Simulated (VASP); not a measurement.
# Be: convergence, relaxation of the cell

Be, P-1 (no. 2), 2 atoms in the cell. PBE, relaxation of the cell; PAW potentials Be (PBE set). VASP 6.6.1.

Wanted: cell lengths a, b, c within 0.2 %; volume within 0.4 %.

Cell lengths a, b, c: deviations are given in % of the longest one.

The series start from Relaxations run in a row: 2; Cutoff ENCUT (eV): 350; Force threshold EDIFFG (eV/Å): -0.01; Relaxation method: conjugate gradient, POTIM 0.5; Precision mode: Accurate. Each series keeps the choices made before it, and each single choice may use up half of a tolerance. Times cover all steps of a run.

## Relaxations run in a row

| Relaxations run in a row | Cell lengths a, b, c, largest deviation against the largest value | Volume (Å³/atom) |
|---|---|---|
| 1 | 0 % | 7.923 |
| 2 | 0 % | 7.923 |
| 3 (reference) | 0 % | 7.923 |

Chosen: 1, the loosest value from which every tighter one stays within half of the tolerance.

## Cutoff ENCUT (eV)

| Cutoff ENCUT (eV) | Cell lengths a, b, c, largest deviation against the largest value | Volume (Å³/atom) |
|---|---|---|
| 200 | 0.32 % | 7.851 |
| 250 | 0.0076 % | 7.924 |
| 300 | 0.01 % | 7.926 |
| 350 | 0.0039 % | 7.923 |
| 400 | 0.0098 % | 7.921 |
| 450 | 0.0042 % | 7.922 |
| 500 (reference) | 0 % | 7.924 |

Chosen: 250.

## Force threshold EDIFFG (eV/Å)

| Force threshold EDIFFG (eV/Å) | Cell lengths a, b, c, largest deviation against the largest value | Volume (Å³/atom) | Time (s) |
|---|---|---|---|
| -0.05 | 0.23 % | 7.902 | 15 |
| -0.02 | 0.14 % | 7.918 | 16 |
| -0.01 | 0.053 % | 7.924 | 21 |
| -0.005 | 0 % | 7.918 | 24 |
| -0.002 (reference) | 0 % | 7.918 | 24 |

Chosen: -0.01.

## Relaxation method

| Relaxation method | Cell lengths a, b, c, largest deviation against the largest value | Volume (Å³/atom) | Time (s) |
|---|---|---|---|
| conjugate gradient, POTIM 0.5 | 0 % | 7.924 | 21 |
| conjugate gradient, POTIM 0.2 | 0.036 % | 7.918 | 20 |
| conjugate gradient, POTIM 1.0 | 0.0093 % | 7.921 | 19 |
| quasi-Newton, POTIM 0.5 | 0.033 % | 7.919 | 14 |
| quasi-Newton, POTIM 0.5, at least 5 electronic steps | 0.033 % | 7.919 | 15 |
| velocity quench, POTIM 0.1 | 0.073 % | 7.924 | 26 |

Chosen: quasi-Newton, POTIM 0.5, the fastest of those that stay within half of the tolerance.

## Precision mode

| Precision mode | Cell lengths a, b, c, largest deviation against the largest value | Volume (Å³/atom) | Time (s) |
|---|---|---|---|
| Accurate | 0 % | 7.919 | 14 |
| Normal | 0.0042 % | 7.919 | 13 |
| High | 0.00028 % | 7.919 | 18 |

Chosen: Accurate; no other choice that stays within half of the tolerance saves 30 % of the time.

## All choices together

| Input | Cell lengths a, b, c, largest deviation against the largest value | Volume (Å³/atom) | Time (s) |
|---|---|---|---|
| the program's own cutoff and thresholds (naive) | 0.19 % | 7.896 | 14 |
| chosen settings | 0.058 % | 7.919 | 14 |
| reference settings throughout | 0 % | 7.918 | 116 |

The tolerance is met.

Values of the reference run: Cell lengths a, b, c: 2.264, 2.261, 3.563 Å.

## The input

INCAR.step1:
```
PREC = Accurate ; ENCUT = 250
EDIFF = 1E-7 ; ISMEAR = 1
SIGMA = 0.1 ; LREAL = False
LASPH = True ; NELM = 100
ALGO = Normal ; LWAVE = False
LCHARG = False ; IBRION = 1
NSW = 80 ; ISIF = 3
EDIFFG = -0.01 ; POTIM = 0.5
ISYM = 0 ; KPAR = 4
```

INCAR.step2, as INCAR.step1 but for:
```
- IBRION = 1
- NSW = 80
- ISIF = 3
- EDIFFG = -0.01
- POTIM = 0.5
+ NSW = 0
+ ISIF = 2
```

KPOINTS:
```
k-points
0
Gamma
  14 14 8
```

POSCAR.step1:
```
Be
1.0
    2.3397840000     -0.0067320000     -0.0028870000
   -1.1757220000      2.0432340000      0.0138840000
   -0.0045280000      0.0225300000      3.6704840000
Be
2
Direct
    0.6787960000      0.3326000000      0.7494400000
    0.3212040000      0.6674000000      0.2505600000
```

POSCAR.step2:
```
Be
1.0
    2.2631847477      0.0090211383     -0.0000512558
   -1.1236609887      1.9600998415      0.0000764643
    0.0000178410      0.0001402642      3.5623029754
Be
2
Direct
    0.6683945920      0.3324294420      0.7499972093
    0.3316054080      0.6675705580      0.2500027907
```

Commands (each step's output is kept before the next begins):
```
cat potpaw_PBE.64/Be/POTCAR > POTCAR
cp INCAR.step1 INCAR
cp POSCAR.step1 POSCAR
mpirun -np 4 vasp_std > vasp.out
# POSCAR: the CONTCAR of the step before
cp INCAR.step2 INCAR
cp POSCAR.step2 POSCAR
mpirun -np 4 vasp_std > vasp.out
```

The naive input happens to agree within the tolerance here, in 14 s.

Limits: the start was distorted on purpose (volume up by 6 %, random strain, atoms moved at random), so the space group given is the start's and not the crystal's.

The chosen input took VASP 6.6.1 14 s on 4 cores (Intel Xeon Platinum 8375C @ 2.90GHz (Ice Lake)), a shared host.

## An input that fails: cell relaxed at a low cutoff (with PREC = Low)

It runs to its end, but against the unchanged starting input it is off by 0.48 % in the cell lengths a, b, c, 1.5 % in the volume.

Changes against the starting input:
```
(all steps)
- PREC = Accurate
- ENCUT = 350
+ PREC = Low
+ ENCUT = 200
(POSCAR.step3)
-    2.2643555796      0.0093623201     -0.0000316038
-   -1.1239404417      1.9601347612      0.0001291961
-    0.0000395228      0.0002709710      3.5615803055
+    2.2510744405      0.0087155484     -0.0000502811
+   -1.1178706729      1.9510275403      0.0001038973
+    0.0000110160      0.0002155583      3.5444448588
-    0.6681939104      0.3323635642      0.7499916216
-    0.3318060896      0.6676364358      0.2500083784
+    0.6681845553      0.3322577578      0.7499989339
+    0.3318154447      0.6677422422      0.2500010661
```
